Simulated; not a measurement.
The guess for Ge2As was proposed by analogy with related compounds (P-3m1, No. 164). Its size is a guess.

```
CELL_PARAMETERS angstrom
3.92000 0.00000 0.00000
-1.96000 3.39482 0.00000
0.00000 0.00000 10.40000
ATOMIC_POSITIONS crystal
Ge 0.33333 0.66667 0.96060
Ge 0.66667 0.33333 0.03940
Ge 0.33333 0.66667 0.72400
Ge 0.66667 0.33333 0.27600
As 0.33333 0.66667 0.37200
As 0.66667 0.33333 0.62800
```

All numbers below come from an electronic-structure code, DFT PBE, scalar-relativistic, plane waves, PAW. Cutoff 420 eV, Gaussian smearing, Γ-centred meshes. Cell and atoms relax first on a coarse mesh, the cell is then made exact in the group found at 0.06 to 0.08 Å, and last on a converged mesh; the steps can't lower the symmetry of their start. No spin polarisation.

A guess keeps its type if space group and coordination stay and the shape of the cell changes little (axis ratios within about 15 %, angles within 6°); the volume may change.

**Question.** Does this structure survive the relaxation?

**Answer.** It keeps its type. The symmetry stays P-3m1 (No. 164). The volume per atom grows by 10.6 %, from 23.1 to 25.5 Å³. The shortest distance goes from 2.41 Å (Ge–Ge) to 2.42 Å (Ge–Ge). The ratio c/a of the conventional cell changes by a factor of 1.12. Counting neighbours within 15 % of an atom's shortest distance, the start has As 3, Ge 4 and the end As 3, Ge 4.

The last run used a 12×12×4 mesh (in the run's order of axes) for its 6-atom cell and Gaussian smearing of 0.02 eV. Weakly bound directions are ill-defined at this level, which has no dispersion term. Symmetry constrained the relaxation, so the result can be a saddle point.

Of two of the runs behind this (PBE cell relaxation; inputs of 6 atoms), the shorter needed 52 s of wall time and the longer 9 min, on one thread of Intel Xeon at 2.5 GHz (Skylake/Cascade Lake). Launch command: `dft run input.yaml --threads 1 --pin off --max-ram 2560MiB --backend cpu --events-out ev --progress --plain --runs-dir out`. The hosts were shared with other jobs. The program was a development build.
